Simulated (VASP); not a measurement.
# GaP: on-the-fly training of a machine-learned force field

GaP, F-43m (no. 216), 64 atoms in the cell. RPBE, machine-learned force field (on-the-fly training); PAW potentials Ga, P (PBE set).

Atoms in the training cell: 64; Temperature the field is meant for (K): 700; Ensemble of the training: NpT, Langevin, temperature ramp.

## Input

INCAR:
```
SYSTEM = GaP
PREC     = Normal         ! precision mode
ENCUT    = 340            ! plane-wave cutoff, eV
EDIFF    = 1E-6           ! SCF threshold, eV
ISMEAR   = 0              ! smearing method
SIGMA    = 0.05           ! smearing width, eV
ALGO     = Normal         ! electronic algorithm
LREAL    = Auto         
LASPH    = .TRUE.         ! aspherical terms in the spheres
NELM     = 80             ! most SCF steps
NELMIN   = 4            
LWAVE    = .FALSE.        ! write WAVECAR
LCHARG   = .FALSE.        ! write CHGCAR
GGA      = RP             ! functional
NCORE    = 4            
IBRION   = 0              ! ionic algorithm
NSW      = 4500           ! ionic steps
POTIM    = 2              ! step
TEBEG    = 210          
TEEND    = 910          
ISYM     = 0            
MDALGO   = 3            
LANGEVIN_GAMMA= 10 10        
ISIF     = 3              ! what is computed and relaxed
RANDOM_SEED= 901280 0 0   
LANGEVIN_GAMMA_L= 5            
PMASS    = 100          
ML_LMLFF = .TRUE.       
ML_MODE  = train        
NWRITE   = 0            
ML_MCONF = 600          
ML_MB    = 1200          
```

KPOINTS:
```
k-points
0
Gamma
  1 1 1
```

POSCAR:
```
GaP
1.0
   10.901000000000      0.000000000000      0.000000000000
    0.000000000000     10.901000000000      0.000000000000
    0.000000000000      0.000000000000     10.901000000000
Ga P
32 32
Direct
    0.495586103521     -0.007289380767     -0.001367002782
    0.752314165149      0.256252893491      0.000603833039
    0.746958183723     -0.004319495580      0.254121158265
    0.008997980238      0.001501341762     -0.006788342339
    0.244725629545      0.258806636578      0.001116681628
    0.490466187456      0.499539329275     -0.006402491368
    0.746536346606      0.747313975837     -0.003926135428
    0.253045840585     -0.000347230375      0.246755721908
    0.502254680267      0.254567591819      0.240956664317
    0.748586936283      0.494601885940      0.249046939410
    0.492902933235      0.000113881629      0.499791473767
    0.748324900004      0.244232126382      0.497819335856
    0.743993236024     -0.007459180330      0.751237239148
   -0.006105953240      0.506441405933      0.003944157357
    0.239003852716      0.751497819665     -0.006063938873
    0.000181949657      0.250240154073      0.239055519008
    0.248715223243      0.498592110643      0.255294929998
    0.493497219661      0.754062243269      0.243951163583
   -0.001823452304     -0.004626033401      0.507973936092
    0.253127491605      0.263384455570      0.503533160512
    0.504650909460      0.504627187650      0.496661160246
    0.749614557674      0.757432651322      0.497817351994
    0.251039168138     -0.000116815671      0.753353177651
    0.497991512291      0.249161387641      0.751334087306
    0.750567047822      0.495239118909      0.754930463498
   -0.007146947298      0.743388961295      0.242941059748
    0.005322294903      0.498015181898      0.494655335959
    0.243747244872      0.752317940395      0.494194070291
   -0.007001623026      0.253379468283      0.743413222307
    0.248225273916      0.499962783926      0.747548837536
    0.499702262389      0.757368719378      0.747154972098
   -0.006931330110      0.739890400669      0.748872950462
    0.873061148461      0.376459082141      0.372444759609
    0.122365534558      0.621029818836      0.372139199492
    0.125881900961      0.372906507327      0.625552840214
    0.385464290616      0.377637105683      0.366325071945
    0.634541489325      0.626914376864      0.369818383893
    0.879992472017      0.875097177934      0.371613786627
    0.121513114804      0.119532069772      0.375264850843
    0.630882854933      0.373210886531      0.627316250574
    0.885323710047      0.618314793324      0.626417424038
    0.123313345967      0.869169767362      0.619353652696
    0.874915869316      0.377388019876      0.872074085933
    0.125299370027      0.628975095795      0.876632297479
    0.129781232124      0.377539559351      0.127686023350
    0.385053944032      0.878429989214      0.375712619754
    0.628907589047      0.119941067743      0.373141245102
    0.379365952780      0.628471901844      0.633522310013
    0.625057644412      0.866951227647      0.635717807160
    0.881015371859      0.119172622143      0.632572646564
    0.375178347668      0.365015986956      0.872686337466
    0.622198951469      0.633756159033      0.870640388797
    0.873604069313      0.873476685771      0.872914102763
    0.119968861236      0.126205872355      0.880926821281
    0.628434424279      0.369894968630      0.118671319564
    0.875654840218      0.621110924703      0.121531516473
    0.115754822977      0.885735666101      0.130045147156
    0.369639533996      0.129998863958      0.632389159375
    0.361847701956      0.871978562780      0.872864563518
    0.628568045888      0.124331444332      0.873731686987
    0.374678719077      0.635200857029      0.136888710044
    0.622111312153      0.869901876929      0.139820033836
    0.869607405009      0.121843948163      0.125201347634
    0.377659827048      0.130663896245      0.127151970764
```

Commands:
```
cat potpaw_PBE.64/Ga/POTCAR potpaw_PBE.64/P/POTCAR > POTCAR
# POSCAR: the crystal's sites, moved at random by about 0.06 A along each axis
mpirun -np 8 vasp_gam > vasp.out
cp ML_ABN ../ML_AB.train
cp ML_FFN ../ML_FF.train
```

## Result

- MD steps with a DFT calculation: 184
- MD steps: 4500
- Force error on the training data while learning (meV/Å): 21.0
- Energy error on the training data while learning (meV/atom): 0.257
- Last threshold of the force error (eV/Å): 0.0130

Errors on the training data as learning went on:

| MD step | Energy (meV/atom) | Forces (meV/Å) | Stress (kbar) |
|---|---|---|---|
| 1 | 0.227 | 30.3 | 63.26 |
| 5 | 0.022 | 23.1 | 0.05 |
| 9 | 0.021 | 15.0 | 0.09 |
| 13 | 0.016 | 14.0 | 0.18 |
| 26 | 0.045 | 14.2 | 0.18 |
| 516 | 0.114 | 13.9 | 0.36 |
| 1115 | 0.138 | 15.5 | 0.36 |
| 1575 | 0.113 | 16.2 | 0.32 |
| 1970 | 0.143 | 17.0 | 0.34 |
| 2571 | 0.166 | 17.0 | 0.33 |
| 3070 | 0.186 | 17.9 | 0.34 |
| 3497 | 0.199 | 18.7 | 0.35 |
| 3939 | 0.222 | 19.7 | 0.35 |
| 4500 | 0.257 | 21.0 | 0.36 |

DFT calculations in each fifth of the run: 47, 38, 32, 33, 34.

ML_LOGFILE:
```
ML_LOGFILE 0.2.5

* MEMORY INFORMATION ********************

Estimated memory consumption for ML force field generation (MB):

Persistent allocations for force field  :    402.4
|
|-- CMAT for basis  :     30.6
|-- SINV for basis  :      7.6
|-- FMAT for basis  :    336.3
|-- DESC for basis  :      3.3
|-- DESC product matrix  :      3.9

Persistent allocations for ab initio data     :      3.3
|
|-- Ab initio data  :      3.1
|-- Ab initio data (new)  :      0.1

Temporary allocations for sparsification  :    170.2
|
|-- SVD matrices  :    170.1

Other temporary allocations  :     23.2
|
|-- Descriptors  :      4.5
|-- Regression  :     13.5
|-- Prediction  :      5.3

Total memory consumption  :    606.4

********************

* MACHINE LEARNING SETTINGS ********************

General settings
------------------------------------------------------------
Machine learning operation mode in strings (supertag)  :         train (I) ML_MODE
Machine learning operation mode  :             0     ML_ISTART
Machine learning force field type  :        kernel     ML_TYPE
Controls the verbosity of the output at each MD step when machine learning is used  :             1     ML_OUTPUT_MODE
[... 436 lines left out ...]

Program part                                         system clock (sec)       cpu time (sec)
---------------------------------------------------|--------------------|-------------------
Setup (file I/O, parameters,...)                   |              0.405 |              0.264
Descriptor and design matrix                       |             41.453 |             38.768
Sparsification of configurations                   |              4.081 |              3.815
Regression                                         |              7.438 |              6.917
Prediction                                         |            103.185 |             93.648
---------------------------------------------------|--------------------|-------------------
TOTAL                                              |            156.562 |            143.412

********************
```

Limits: These errors are on the data that the field was fitted to, not on fresh structures.

VASP 6.6.1 took 1895 s on 8 cores (Intel Xeon 6975P-C (Granite Rapids)), a shared host.
